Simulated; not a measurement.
The elements of this relaxed trial sheet are hidden behind letters. Only a and b repeat, and vacuum parts the sheet from its images along c.

```
lattice vectors (Å)
   3.3943    0.0000    0.0000
   0.0000    3.9730    0.0000
   0.0000    0.0000   29.3346
fractional positions
X 0.5000 0.5000 0.2898
Z 0.5000 0.0000 0.2898
Q 0.0000 0.5000 0.3339
Q 0.0000 0.5000 0.2456
```

Level of theory: DFT PBE, scalar-relativistic, plane waves, PAW. Plane waves to 420 eV, an 8×6×1 mesh through Γ for the 4-atom cell and 0.02 eV Gaussian smearing; no spin polarisation.

| Item | Value |
| --- | --- |
| Layer group | pmmm (No. 37) |
| In-plane cell | a = 3.394 Å, b = 3.973 Å, γ = 90.0° |
| Area per atom | 3.37 Å² |
| Thickness between the outermost nuclei | 2.59 Å |
| Energy over the elements | −3.408 eV/atom |
| Gap on the 8×6×1 mesh of the 4-atom cell | 3.51 eV |

Energies are uncorrected and count from the elements' standard states at the same level.

Problem. X is a d-block element of period 5, Z is a p-block element of period 2 and Q is a p-block element of period 2. Which elements are they?

Solution. X = Zr, Z = O, Q = F, so the formula is ZrOF2. Zr at height 1.29 Å has 2 O at 1.99 Å and 4 F at 2.13 Å; O at height 1.29 Å has 2 Zr at 1.99 Å; F at height 2.59 Å has 2 Zr at 2.13 Å. Other elements may fit the hints; this set was computed.

Kohn–Sham gaps at this level usually fall short of measured ones. Symmetry constrained the relaxation, so the result can be a saddle point.

Wall times with 4 atoms in the input, where recorded: PBE single point, 6.8 s; PBE cell relaxation (2 runs), 38 to 56 s each. They ran on one thread of Arm Neoverse V1. Launch command: `dft run input.yaml --threads 1 --pin off --max-ram 2048MiB --backend cpu --events-out ev --progress --plain --runs-dir out`. The times give a sense of scale, and aren't a controlled comparison. The hosts were shared with other jobs. The program was a development build.
